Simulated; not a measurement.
**Polymorphs of SmF**

The calculation used DFT PBE, scalar-relativistic, plane waves, PAW, and for the lanthanide a 4f-in-core norm-conserving potential. All cells share a 690 eV cutoff and Γ-centred k meshes spaced at most about 0.3 Å⁻¹ (about 0.25 or finer for metals, 2π included). No spin polarisation.

Energies over the elements count from the elements' standard structures at the same level (F₂ as a molecule), with no fitted energy shifts.

All energies are static (0 K, no zero-point motion). The comparison covers the computed candidates alone.

Invented guesses were relaxed alike, and ends that match in structure were merged. ΔE counts from the first row. Coordination counts F atoms around Sm (those within 1.25 times the shortest such distance or 1.15 times the sum of covalent radii, 1.27 where that leaves under three). The ends were matched against large subsets of the Crystallography Open Database and the Materials Project, so a missing match doesn't prove that a structure is unreported.

| # | reached from | type and space group | atoms | Å³/atom | coordination | ΔE (meV/atom) | gap on mesh (eV) | in databases |
| --- | --- | --- | --- | --- | --- | --- | --- | --- |
| 1 | random cell | P6/mmm (No. 191) | 2 | 27.4 | Sm 2 | 0 | 0.00 | no match |
| 2 | a relaxed cell, shaken at random and relaxed again | Cmmm (No. 65) | 2 | 21.2 | Sm 4 | 114 | 0.00 | no match |
| 3 | MnO type (Fm-3m) | rock salt, Fm-3m (No. 225) | 2 | 17.8 | Sm 6 | 251 | 0.00 | no match |
| 4 | random cell | tungsten carbide, P-6m2 (No. 187) | 2 | 19.0 | Sm 6 | 310 | 0.00 | no match |
| 5 | random cell | caesium chloride, Pm-3m (No. 221) | 2 | 18.0 | Sm 8 | 735 | 0.00 | no match |

The lowest: Space group P6/mmm (No. 191), hexagonal, a = 3.767 Å, c = 4.465 Å. Sm is surrounded by 2 F at 2.23 Å; F has 2 Sm at 2.23 Å. Its energy over the elements is −2.35 eV/atom. Whether it is stable depends on the other phases of the system, which aren't compared here. An observed structure of this formula, if there is one, may be missing.

```yaml
crystal:
  lattice:
    - [3.76671, 0.00000, 0.00000]
    - [-1.88336, 3.26207, 0.00000]
    - [0.00000, 0.00000, 4.46481]
  atoms:
    - { symbol: Sm, position: [0.00000, 0.00000, 0.50000] }
    - { symbol: F, position: [0.00000, 0.00000, 0.00000] }
```

The second: Space group Cmmm (No. 65), orthorhombic, a = 3.076 Å, b = 7.010 Å, c = 3.929 Å. Sm has 4 F at 2.49 Å and 2 Sm at 3.08 Å; F has 4 Sm at 2.49 Å and 2 F at 3.08 Å. Counting F atoms around Sm, the first has Sm 2 and the second has Sm 4. Shaken at random and relaxed again, row 4 falls into row 2, 196 meV/atom lower, so it is a saddle point or a shallow minimum. Cells without such a test can be saddle points.

```
Sm F
1.0
     1.53817   -3.50513    0.00000
     1.53817    3.50513    0.00000
     0.00000    0.00000    3.92866
Sm F
1 1
Cartesian
  0.0000 0.0000 1.9643
  1.5382 0.0000 0.0000
```

Some candidate types were left out of the draw beforehand, so a known form may be missing.

The lanthanide is trivalent by construction, without f bands, f moments or other valences. The reference runs of the other elements, and any phases without the lanthanide, used 420 eV, which shifts energies against them by under 10 meV/atom. The lanthanide's reference is the lowest of its hcp, dhcp and fcc cells.
